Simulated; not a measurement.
An input:

```yaml
crystal:
  lattice:
    - [2.6137321685, 0.0, 0.0]
    - [0.0, 2.6137321685, 0.0]
    - [0.0, 0.0, 2.6137321685]
  atoms:
    - { symbol: Mo, position: [0.0, 0.0, 0.0] }
hamiltonian:
  xc: revpbe
  pseudopotentials:
    kind: paw
    paw:
      Mo: "pseudopotentials/Mo.paw"
basis:
  ecutwfc: 420
  fft_grid_basis: typed
kpoints:
  mp_grid: { grid: [20, 20, 20], shift: [0, 0, 0] }
magnetization:
  spin_polarized: false
scf:
  occupations: { method: fermi_dirac, width: 0.1 }
```

and its output:

```
Engine: dft, aarch64-unknown-linux-gnu
Pseudopotentials: kind: paw
Pseudopotential: Mo, paw, valence charge 14, recommended cutoff 420 eV (normal) 
Functional definition: revPBE
  parameter kappa = 1.245
  parameter beta = 0.06672455060314922
  exchange = pbe_x(kappa = kappa, mu = beta*pi^2/3)
  correlation = pbe_c(beta = beta)
Crystal: 1 atoms, lattice volume = 17.856 Å³
Basis set: ecut = 420 eV, 365 PW (Γ)
Bands: 11, of which v1, the nominal top of the filled ones, is band 7 counted from 1 (6 counted from 0)
Symmetry: 48 space group operations
Space group: Pm-3m (ITA 221), of the structure as read, at distance tolerance 2.6e-5 Å
k-points: 286 of 8000
Non-local potential: Mo, projectors of the file, l = 0: 3, l = 1: 2, l = 2: 2, l = 3: 1
PAW form: soft (Blöchl's): semilocal exchange-correlation on the pseudo side does not see the compensation charge
PAW frozen core: Mo, regenerated for the run's functional, and the local potential with it (the file was generated under x = pbe(κ = 0.804, μ = 0.2195149727645171), c = pbe(β = 0.06672455060314922))
PAW one-centre angular grid: Mo, 590 points (default); XC on 64 Gauss nodes
Initial density: superposition of atomic densities (neutral atoms: chi_scale 0, normalization atom), corrected by the library's trained network
Initial wavefunctions: pseudopotential atomic-orbital guess
Functional: x = revpbe(κ = 1.245, μ = 0.2195149727645171), c = pbe(β = 0.06672455060314922)
SCF iter   1: F=—  HF=-4959.882598 eV  |F-HF|=—  |Δ(HF+E_count)|=         —  Δρ=4.35e-3  dr2=9.86e-4  ethr=1.77e-3  ⟨swp⟩=5.0  Hψ=18421  notcnv=0
SCF iter   2: F=—  HF=-4959.882823 eV  |F-HF|=—  |Δ(HF+E_count)|=   2.25e-4  Δρ=2.58e-3  dr2=3.66e-4  ethr=7.04e-6  ⟨swp⟩=1.9  Hψ=6146  notcnv=0
SCF iter   3: F=—  HF=-4959.883012 eV  |F-HF|=—  |Δ(HF+E_count)|=   1.89e-4  Δρ=3.36e-4  dr2=1.75e-5  ethr=2.61e-6  ⟨swp⟩=1.9  Hψ=3783  notcnv=0
SCF iter   4: F=—  HF=-4959.883006 eV  |F-HF|=—  |Δ(HF+E_count)|=   5.56e-6  Δρ=9.19e-5  dr2=4.59e-7  ethr=1.25e-7  ⟨swp⟩=2.4  Hψ=4955  notcnv=0
iter 5 did not close the SCF: its close was put off for the readings that it lacked (scf_convergence_deferred on its scf_iter line)
SCF iter   5: F=-4959.883007 eV  HF=-4959.883007 eV  |F-HF|=2.17e-8  |Δ(HF+E_count)|=   4.11e-7  Δρ=2.10e-5  dr2=5.12e-8  ethr=3.28e-9  ⟨swp⟩=2.2  Hψ=4184  notcnv=0
SCF iter   6: F=-4959.883007 eV  HF=-4959.883007 eV  |F-HF|=1.48e-9  |Δ(HF+E_count)|=   3.09e-9  Δρ=4.60e-6  dr2=1.96e-9  ethr=3.65e-10  ⟨swp⟩=1.0  Hψ=8776  notcnv=0
SCF 1 converged in 6 iterations: F = -4959.883007 eV  dr2 = 1.96e-9
SCF converged after 6 iterations
Free energy (F): -4959.883007 eV
Harris-Foulkes:  -4959.883007 eV  (|F-HF|=1.48e-9)
Internal energy: -4959.846735 eV  (E = F + TS)
E sigma→0 (E₀):  -4959.864871 eV
Entropy (-TS):   -0.036272 eV (-36.272 meV/atom)
Fermi energy:    17.943289 eV
--- Per-component energies (eV) ---
  E_band       = -94.713536
  E_kinetic    = 440.748723
  E_local      = -939.206072  (includes V_loc(G=0)·N_el)
  E_nonlocal   = 144.179422
  E_hartree    = 315.797410
  E_xc         = -182.695177
  E_vxc        = -227.729144  (∫ρ·V_xc dr)
  E_paw        = -3206.736367  (= ΣΔE_a)
  E_vpaw       = -144.300028  (= ΣTr[D̂ρ^β])
  E_aug_tail   = 0.000046  (compensation charges beyond the density's cutoff)
  E_ewald      = -1531.869131
  E_core_change = -0.065588  (= ΣΔE_core)
  E_smearing   = -0.036272  (= −TS)
  E_closure    = -0.000000  (closes the sum)
  Σ components = -4959.883007   (vs F -4959.883007, Δ=0.00e0)
```

The run behind this took 2 s on 2 threads (processor not recorded). The program was a development build.
